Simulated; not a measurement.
Method: DFT PBE, scalar-relativistic, plane waves, PAW. All cells share a 420 eV cutoff and Γ-centred k meshes spaced at most about 0.3 Å⁻¹ (about 0.25 or finer for metals, 2π included). No spin polarisation.

Temperature and zero-point effects are left out.

Question: Order these relaxed structures of NbMo3S8 by energy, lowest first, with the energy over the lowest of them.
A. Space group P-6m2 (No. 187), hexagonal, a = 3.226 Å, c = 28.435 Å. Nb is surrounded by 6 S at 2.46 Å; Mo on a site of symmetry 3m has 6 S at 2.42 Å; around Mo on a site of symmetry -6m2 lie 6 S at 2.42 Å; around S on its first site lie 3 Nb at 2.46 Å; 3 more sites not described.
B. Space group Cm (No. 8), monoclinic, a = 11.420 Å, b = 6.593 Å, c = 7.763 Å, β = 119.7°. Nb has 6 S at 2.41–2.53 Å and 6 Mo at 3.31 Å; Mo on a site of symmetry 1 is surrounded by 6 S at 2.38–2.53 Å, 2 Mo at 2.79 Å and 2 Nb at 3.31 Å; around Mo on a site of symmetry m lie 6 S at 2.38–2.53 Å, 2 Mo at 2.79 Å and 2 Nb at 3.31 Å; S on a site of symmetry m has 2 Mo at 2.39 Å and 1 Nb at 2.53 Å; 5 more sites not described.

Answer: A (0 meV/atom), B (133 meV/atom). Counting S atoms around Mo and Nb (those within 1.25 times the shortest such distance or 1.15 times the sum of covalent radii, 1.27 where that leaves under three): A has Nb 6, Mo 6; B has Nb 6, Mo 6. Origin: A, invented; B, invented, then shaken at random and relaxed again. Shaken at random and relaxed again, A came back.

No dispersion correction is applied, so the spacing and binding between layers, chains or molecules are poorly described (P-6m2, Cm), and this can change margins and order among such cells. In P-6m2, Cm an odd number of electrons in the primitive cell allows no gap without spin; a larger cell or a magnetic state could open one. A magnetic state wasn't ruled out in cells without spin, among them Cm. Cells without such a test can be saddle points. Some candidate types were left out of the draw beforehand, so a known form may be missing.
